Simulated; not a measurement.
An ordered 8-atom cell of LaYN2 on the wurtzite lattice (Cm), relaxed with r2SCAN. Space group Cm (No. 8), monoclinic; conventional cell a = 12.603 Å, b = 4.113 Å, c = 7.195 Å, β = 124.1°, 19.31 Å³ an atom. Y is surrounded by 5 N at 2.29–2.80 Å; Y is surrounded by 5 N at 2.30–2.59 Å; N is surrounded by 3 Y at 2.35–2.37 Å and 2 La at 2.52–2.76 Å; N is surrounded by 2 Y at 2.29–2.42 Å and 2 La at 2.41 Å; La is surrounded by 5 N at 2.41–2.76 Å; La is surrounded by 4 N at 2.40–2.52 Å; N is surrounded by 2 Y at 2.30–2.80 Å and 3 La at 2.40–2.54 Å; N is surrounded by 3 Y at 2.36–2.59 Å and 2 La at 2.49–2.54 Å.

```cif
data_structure
_symmetry_space_group_name_H-M 'Cm'
_symmetry_Int_Tables_number 8
_cell_length_a 12.6025
_cell_length_b 4.1126
_cell_length_c 7.1949
_cell_angle_alpha 90.000
_cell_angle_beta 124.055
_cell_angle_gamma 90.000
_cell_volume 308.96
loop_
_atom_site_label
_atom_site_type_symbol
_atom_site_symmetry_multiplicity
_atom_site_Wyckoff_symbol
_atom_site_fract_x
_atom_site_fract_y
_atom_site_fract_z
_atom_site_occupancy
Y1 Y 2 a 0.01803 0.00000 0.67908 1
Y2 Y 2 a 0.28058 0.00000 0.61870 1
N1 N 2 a 0.79324 0.00000 0.46948 1
N2 N 2 a 0.04920 0.00000 0.39402 1
La1 La 2 a 0.02880 0.50000 0.20125 1
La2 La 2 a 0.76621 0.00000 0.09546 1
N3 N 2 a 0.28578 0.00000 0.94377 1
N4 N 2 a 0.02816 0.50000 0.84822 1
```

The questions ask for values computed with a plane-wave code on this geometry. These are computed values for a non-magnetic cell that may be hypothetical; none is a measurement.

Question: What gap does r2SCAN give, and where are the band edges?

Answer: The r2SCAN gap is indirect, 1.65 eV (L₂ to C₂–Y₂ (0.24 of the way from C₂)), below the direct gap of 1.91 eV at C₂–Y₂ (0.21 of the way from C₂).

Question: How does the gap change from r2SCAN to PBE+SOC (6×6×4)?

Answer: The PBE+SOC gap is indirect, 1.36 eV (L₂ to C₂–Y₂ (0.24 of the way from C₂)), below the direct gap of 1.57 eV at C. The gap differs by -0.29 eV from r2SCAN's.

Question: What does HSE06 give for the gap (4×4×4 mesh)?

Answer: The HSE06 gap is indirect, 2.28 eV (L₂ to C₂–Y₂ (0.24 of the way from C₂)), below the direct gap of 2.47 eV at C₂–Y₂ (0.24 of the way from C₂). The gap differs by +0.63 eV from r2SCAN's.

Question: Roughly how does the cost of the PBE+SOC run (6×6×4) compare with r2SCAN's (6×6×4)?

Answer: About 4 times as much (4 core-minutes against 70 core-seconds, on 4 threads of Arm Neoverse V2 (shared host)).

Question: What do these levels agree on?

Answer: Among these functionals the gap stays indirect.

Only the levels marked +SOC include spin-orbit coupling.

Where an edge lies off the special points, it is a point of the mesh or the k point where a search put PBE's edge or least direct gap, reused for the other functionals, whose own edges may lie a little apart.

The meshes of the hybrids are coarse, so their gaps aren't converged to the digits shown.

PBE's own run along the path (1.38 eV) came before the search for the edges and missed one, so it isn't listed.
